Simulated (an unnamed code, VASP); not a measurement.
# C (C(110)) in two plane-wave programs

Wanted: the spread between two codes on one cell, functional and k mesh. The structure shown is the end of the VASP relaxation below.

Main program and level: unnamed code; plane waves, with VASP 6.6.1 beside it; single point at PBE and band structure at PBE.

## 1. The structure

The cell holds 18 atoms: 18 C. Cell: a = 2.527 Å, b = 3.573 Å, c = 26.107 Å, α = 90.0°, β = 90.0°, γ = 90.0°. It derives from C. As first built, before any earlier steps moved the atoms (in the runner's words): 9 layers, cut at this functional's lattice. Vacuum lies along c.

## 2. VASP: relaxation, PBE

This run makes the geometry at which the two programs are then compared.

Lines of VASP's logs that name or quote its potential files are left out.

INCAR

```
SYSTEM = C
PREC = Normal
ENCUT = 440
EDIFF = 1E-05
NELM = 120
ISMEAR = 0
SIGMA = 0.03
LREAL = Auto
ALGO = Fast
GGA = PE
NBANDS = 54
LORBIT = 11
LWAVE = .FALSE.
LCHARG = .FALSE.
KPAR = 4
IBRION = 2
NSW = 60
ISIF = 2
EDIFFG = -0.03
POTIM = 0.4
MAXMIX = 40
IDIPOL = 3
LDIPOL = .TRUE.
DIPOL = 0.5 0.5 0.5
```

POSCAR

```
C
1.0
    2.5267879902      0.0000000000      0.0000000000
    0.0000000000      3.5734178450      0.0000000000
    0.0000000000      0.0000000000     26.1071519609
C
18
Direct
    0.7500000000      0.3750000000      0.6935705600
    0.2500000000      0.6250000000      0.6935705600
    0.2500000000      0.8750000000      0.6451779200
    0.7500000000      0.1250000000      0.6451779200
    0.7500000000      0.3750000000      0.5967852800
    0.2500000000      0.6250000000      0.5967852800
    0.2500000000      0.8750000000      0.5483926400
    0.7500000000      0.1250000000      0.5483926400
    0.7500000000      0.3750000000      0.5000000000
    0.2500000000      0.6250000000      0.5000000000
    0.2500000000      0.8750000000      0.4516073600
    0.7500000000      0.1250000000      0.4516073600
    0.7500000000      0.3750000000      0.4032147200
    0.2500000000      0.6250000000      0.4032147200
    0.2500000000      0.8750000000      0.3548220800
    0.7500000000      0.1250000000      0.3548220800
    0.7500000000      0.3750000000      0.3064294400
    0.2500000000      0.6250000000      0.3064294400
```

KPOINTS

```
Automatic mesh
0
Gamma
9 7 1
0 0 0
```

PAW data sets: C (PBE family, release 64).

Launch:

```bash
$ mpirun -np 4 vasp_std
```

Numbers of over 12 decimals in the logs are rounded to 6 here.

Output:

```text
[banner, memory and clock lines left out]
running    4 mpi-ranks, on    1 nodes
 distrk:  each k-point on    1 cores,    4 groups
 distr:  one band on    1 cores,    1 groups

 POSCAR found type information on POSCAR C
 POSCAR found :  1 types and      18 ions
 LDA part: xc-table for (Slater+PW92), standard interpolation
 POSCAR, INCAR and KPOINTS ok, starting setup
 FFT: planning ... GRIDC
 FFT: planning ... GRID_SOFT
 FFT: planning ... GRID
 WAVECAR not read
 entering main loop
       N       E                     dE             d eps       ncg     rms          rms(c)
DAV:   1     0.384960991170E+03    0.38496E+03   -0.31734E+04  2200   0.104E+03
DAV:   2    -0.121455113367E+03   -0.50642E+03   -0.48362E+03  2862   0.267E+02
DAV:   3    -0.160364482280E+03   -0.38909E+02   -0.38327E+02  2656   0.729E+01
DAV:   4    -0.161454108239E+03   -0.10896E+01   -0.10857E+01  3176   0.131E+01
DAV:   5    -0.161483974318E+03   -0.29866E-01   -0.29836E-01  3088   0.201E+00    0.160E+01
RMM:   6    -0.157393284426E+03    0.40907E+01   -0.27666E+00  2160   0.608E+00    0.944E+00
RMM:   7    -0.156110169657E+03    0.12831E+01   -0.48108E+00  2173   0.829E+00    0.198E+00
RMM:   8    -0.156114593579E+03   -0.44239E-02   -0.32586E-01  2202   0.252E+00    0.344E-01
RMM:   9    -0.156117023982E+03   -0.24304E-02   -0.60504E-02  2294   0.940E-01    0.240E-01
RMM:  10    -0.156117352213E+03   -0.32823E-03   -0.88835E-03  2223   0.388E-01    0.610E-02
RMM:  11    -0.156118181897E+03   -0.82968E-03   -0.32996E-03  2650   0.196E-01    0.299E-02
RMM:  12    -0.156118574111E+03   -0.39221E-03   -0.27486E-04  2295   0.674E-02    0.122E-02
RMM:  13    -0.156118789639E+03   -0.21553E-03   -0.85443E-05  1814   0.322E-02    0.132E-02
RMM:  14    -0.156118961495E+03   -0.17186E-03   -0.54562E-05  1565   0.174E-02    0.750E-03
RMM:  15    -0.156118996584E+03   -0.35089E-04   -0.33134E-05  1534   0.116E-02    0.360E-03
RMM:  16    -0.156119029737E+03   -0.33153E-04   -0.89243E-06  1493   0.806E-03    0.300E-03
RMM:  17    -0.156119073953E+03   -0.44216E-04   -0.27323E-06  1313   0.509E-03    0.139E-03
RMM:  18    -0.156119112665E+03   -0.38712E-04   -0.33890E-06  1072   0.403E-03    0.151E-03
RMM:  19    -0.156119128468E+03   -0.15803E-04   -0.20114E-06   994   0.350E-03    0.559E-04
RMM:  20    -0.156119129304E+03   -0.83536E-06   -0.33361E-07   810   0.265E-03
   1 F= -.15611913E+03 E0= -.15611913E+03  d E =-.156119E+03
[... from here on, the cycles between the ionic steps are left out ...]
   2 F= -.15684359E+03 E0= -.15684208E+03  d E =-.724456E+00
   8 F= -.15786822E+03 E0= -.15786822E+03  d E =-.199045E-01
   9 F= -.15786885E+03 E0= -.15786885E+03  d E =-.205309E-01
  10 F= -.15787325E+03 E0= -.15787324E+03  d E =-.439672E-02
  11 F= -.15787567E+03 E0= -.15787567E+03  d E =-.682222E-02
  12 F= -.15788238E+03 E0= -.15788238E+03  d E =-.671335E-02
  13 F= -.15789163E+03 E0= -.15789163E+03  d E =-.159617E-01
  14 F= -.15789550E+03 E0= -.15789550E+03  d E =-.386789E-02
  15 F= -.15789749E+03 E0= -.15789749E+03  d E =-.585861E-02
  16 F= -.15789856E+03 E0= -.15789856E+03  d E =-.107106E-02
  17 F= -.15789916E+03 E0= -.15789916E+03  d E =-.166941E-02
 curvature:  -0.93 expect dE=-0.161E-02 dE for cont linesearch -0.227E-05
 trial: gam= 0.31087 g(F)=  0.174E-02 g(S)=  0.000E+00 ort =-0.178E-03 (trialstep = 0.358E+00)
 search vector abs. value=  0.289E-02
 bond charge predicted
       N       E                     dE             d eps       ncg     rms          rms(c)
DAV:   1    -0.157899518748E+03   -0.36292E-03   -0.29907E-02  2360   0.790E-01    0.326E-02
RMM:   2    -0.157899445237E+03    0.73511E-04   -0.47229E-04  2197   0.991E-02    0.146E-02
RMM:   3    -0.157899469719E+03   -0.24482E-04   -0.85266E-05  2126   0.391E-02    0.133E-02
RMM:   4    -0.157899561878E+03   -0.92160E-04   -0.22264E-05  1543   0.184E-02    0.120E-02
RMM:   5    -0.157899560813E+03    0.10651E-05   -0.49499E-06  1425   0.869E-03
  18 F= -.15789956E+03 E0= -.15789956E+03  d E =-.399801E-03
 trial-energy change:   -0.000400  1 .order   -0.000393   -0.000603   -0.000182
 step:   0.5121(harm=  0.5121)  dis= 0.00159  next Energy=  -157.899593 (dE=-0.432E-03)
 reached required accuracy - stopping structural energy minimisation
```

Parts of OUTCAR (step 2):

```text
ion  position               nearest neighbor table
   1  0.750  0.375  0.694-   2 1.55   2 1.55   4 1.55
   2  0.250  0.625  0.694-   1 1.55   1 1.55   3 1.55
   3  0.250  0.875  0.645-   4 1.55   4 1.55   2 1.55   6 1.55
   4  0.750  0.125  0.645-   3 1.55   3 1.55   1 1.55   5 1.55
   5  0.750  0.375  0.597-   6 1.55   6 1.55   8 1.55   4 1.55
   6  0.250  0.625  0.597-   5 1.55   5 1.55   7 1.55   3 1.55
   7  0.250  0.875  0.548-   8 1.55   8 1.55   6 1.55  10 1.55
   8  0.750  0.125  0.548-   7 1.55   7 1.55   5 1.55   9 1.55
   9  0.750  0.375  0.500-  10 1.55  10 1.55  12 1.55   8 1.55
  10  0.250  0.625  0.500-   9 1.55   9 1.55  11 1.55   7 1.55
  11  0.250  0.875  0.452-  12 1.55  12 1.55  14 1.55  10 1.55
  12  0.750  0.125  0.452-  11 1.55  11 1.55  13 1.55   9 1.55
  13  0.750  0.375  0.403-  14 1.55  14 1.55  12 1.55  16 1.55
  14  0.250  0.625  0.403-  13 1.55  13 1.55  11 1.55  15 1.55
  15  0.250  0.875  0.355-  16 1.55  16 1.55  18 1.55  14 1.55
  16  0.750  0.125  0.355-  15 1.55  15 1.55  17 1.55  13 1.55
  17  0.750  0.375  0.306-  18 1.55  18 1.55  16 1.55
  18  0.250  0.625  0.306-  17 1.55  17 1.55  15 1.55

  LATTYP: Found a simple orthorhombic cell.
 ALAT       =     2.5267879902
 B/A-ratio  =     1.4142135624
 C/A-ratio  =    10.3321497736

 Subroutine GETGRP returns: Found  8 space group operations
 (whereof  4 operations were pure point group operations)

The static configuration has the point symmetry C_2h.
 The point group associated with its full space group is D_2h.

 Found     20 irreducible k-points:

   k-points           NKPTS =     20   k-points in BZ     NKDIM =     20   number of bands    NBANDS=     54

   dimension x,y,z NGX =    14 NGY =   18 NGZ =  140
   dimension x,y,z NGXF=    28 NGYF=   36 NGZF=  280

   ENCUT  =  440.0 eV  32.34 Ry    5.69 a.u.   4.32  6.11 44.65*2*pi/ulx,y,z

   NELECT =      72.0000    total number of electrons

 k-points in reciprocal lattice and weights: Automatic mesh
   0.00000000  0.00000000  0.00000000       0.016
   0.11111111  0.00000000  0.00000000       0.032
   0.22222222  0.00000000  0.00000000       0.032
   0.33333333  0.00000000  0.00000000       0.032
   0.44444444  0.00000000  0.00000000       0.032
   0.00000000  0.14285714  0.00000000       0.032
   0.11111111  0.14285714  0.00000000       0.063
   0.22222222  0.14285714  0.00000000       0.063
   0.33333333  0.14285714  0.00000000       0.063
[...]
0.33333333  0.42857143  0.00000000       0.063
   0.44444444  0.42857143  0.00000000       0.063

 dipolmoment           0.000000      0.000000      0.000000 electrons x Angstroem

 average (electrostatic) potential at core
       1 -53.6813       2 -53.6813       3 -54.3367       4 -54.3367       5 -54.4714
       6 -54.4714       7 -54.5942       8 -54.5942       9 -54.5768      10 -54.5768
      11 -54.5942      12 -54.5942      13 -54.4714      14 -54.4714      15 -54.3367
      16 -54.3367      17 -53.6813      18 -53.6813

 E-fermi :   1.4770

 k-point     1 :       0.0000    0.0000    0.0000
  band No.  band energies     occupation
    ...
     32      -0.6993      2.00000
     33      -0.2228      2.00000
     34       0.3177      2.00000
     35       0.9079      2.00000
     36       1.3072      2.00000
     37       3.9339      0.00000
     38       4.3803      0.00000
     39       5.4945      0.00000
     40       5.9999      0.00000
     41       6.0613      0.00000
    ...

 k-point     2 :       0.1111    0.0000    0.0000
  band No.  band energies     occupation
    ...
     32      -1.2255      2.00000
     33      -0.7756      2.00000
     34      -0.7267      2.00000
     35       0.5400      2.00000
     36       0.6564      2.00000
     37       4.1281      0.00000
     38       4.4721      0.00000
     39       6.1690      0.00000
     40       6.1949      0.00000
     41       6.4270      0.00000
    ...

 k-point     3 :       0.2222    0.0000    0.0000
  band No.  band energies     occupation
    ...
     32      -2.8104      2.00000
     33      -2.4839      2.00000
     34      -1.0407      2.00000
     35      -0.3284      2.00000
     36      -0.2510      2.00000
     37       3.9370      0.00000
     38       4.1547      0.00000
     39       5.4364      0.00000
     40       5.7857      0.00000
     41       6.4512      0.00000
    ...

  Total       -4.9613143     16.0703597     -0.9155994      0.0000000      0.0000000      0.0000000
  in kB      -33.7205943    109.2255090     -6.2230600      0.0000000      0.0000000      0.0000000
  external PRESSURE =      23.0939516 kB  Pullay stress =       0.0000000 kB

  energy-cutoff  :      440.00
  volume of cell :      235.73
      direct lattice vectors                 reciprocal lattice vectors
     2.526787990  0.000000000  0.000000000     0.395759361  0.000000000  0.000000000
     0.000000000  3.573417845  0.000000000     0.000000000  0.279844128  0.000000000
     0.000000000  0.000000000 26.107151961     0.000000000  0.000000000  0.038303680

 POSITION                                       TOTAL-FORCE (eV/Angst)
 -----------------------------------------------------------------------------------
      1.89509      1.44700     17.93490        -0.000000     -0.000261      0.020724
      0.63170      2.12641     17.93490         0.000000      0.000261      0.020724
      0.63170      3.16192     16.87642         0.000000      0.017484     -0.013970
      1.89509      0.41150     16.87642         0.000000     -0.017484     -0.013970
      1.89509      1.34322     15.57938         0.000000     -0.001968     -0.022693
      0.63170      2.23020     15.57938        -0.000000      0.001968     -0.022693
      0.63170      3.12792     14.31931         0.000000      0.014675      0.008366
      1.89509      0.44549     14.31931        -0.000000     -0.014675      0.008366
      1.89509      1.34086     13.05358         0.000000     -0.003120     -0.000000
      0.63170      2.23256     13.05358         0.000000      0.003120     -0.000000
      0.63170      3.12792     11.78784        -0.000000      0.014675     -0.008366
      1.89509      0.44549     11.78784        -0.000000     -0.014675     -0.008366
      1.89509      1.34322     10.52777         0.000000     -0.001968      0.022693
      0.63170      2.23020     10.52777        -0.000000      0.001968      0.022693
      0.63170      3.16192      9.23073        -0.000000      0.017484      0.013970
      1.89509      0.41150      9.23073         0.000000     -0.017484      0.013970
      1.89509      1.44700      8.17225         0.000000     -0.000261     -0.020724
      0.63170      2.12641      8.17225         0.000000      0.000261     -0.020724
 -----------------------------------------------------------------------------------
    total drift:                                0.000000      0.000000      0.000000

  FREE ENERGIE OF THE ION-ELECTRON SYSTEM (eV)
  ---------------------------------------------------
  free  energy   TOTEN  =      -157.8995608131 eV

  energy  without entropy=     -157.8995585490  energy(sigma->0) =     -157.89955968

 reached required accuracy - stopping structural energy minimisation

 vacuum level on the upper side and lower side of the slab         6.544         6.544

 total charge
# of ion       s       p       d       tot
------------------------------------------
    1        0.856   1.754   0.000   2.611
    2        0.856   1.754   0.000   2.611
    3        0.842   1.760   0.000   2.602
    4        0.842   1.760   0.000   2.602
    5        0.833   1.723   0.000   2.557
    6        0.833   1.723   0.000   2.557
    7        0.831   1.738   0.000   2.569
    8        0.831   1.738   0.000   2.569
    9        0.831   1.740   0.000   2.571
   10        0.831   1.740   0.000   2.571
   11        0.831   1.738   0.000   2.569
   12        0.831   1.738   0.000   2.569
   13        0.833   1.723   0.000   2.557
   14        0.833   1.723   0.000   2.557
   15        0.842   1.760   0.000   2.602
   16        0.842   1.760   0.000   2.602
   17        0.856   1.754   0.000   2.611
   18        0.856   1.754   0.000   2.611
--------------------------------------------------
tot         15.113  31.385   0.000  46.498

[... 3 further parts left out ...]
```

The run keeps the 8 symmetry operations of its start, so it cannot find a distortion of lower symmetry.

(Part 1 of 2 ends here.)

[Lines on the potential files, build, host, timing and source positions are cut from VASP's logs without a mark.]

[Logs are printed without paths, hosts, clocks, repeated set-up lines and the standing remarks that a program may print on its own settings, such as how far it seeks lower states.]

[Hosts, paths, dates, database ids (printed as entryN), source tags and the programs' standing remarks are cut or masked in the printed files.]
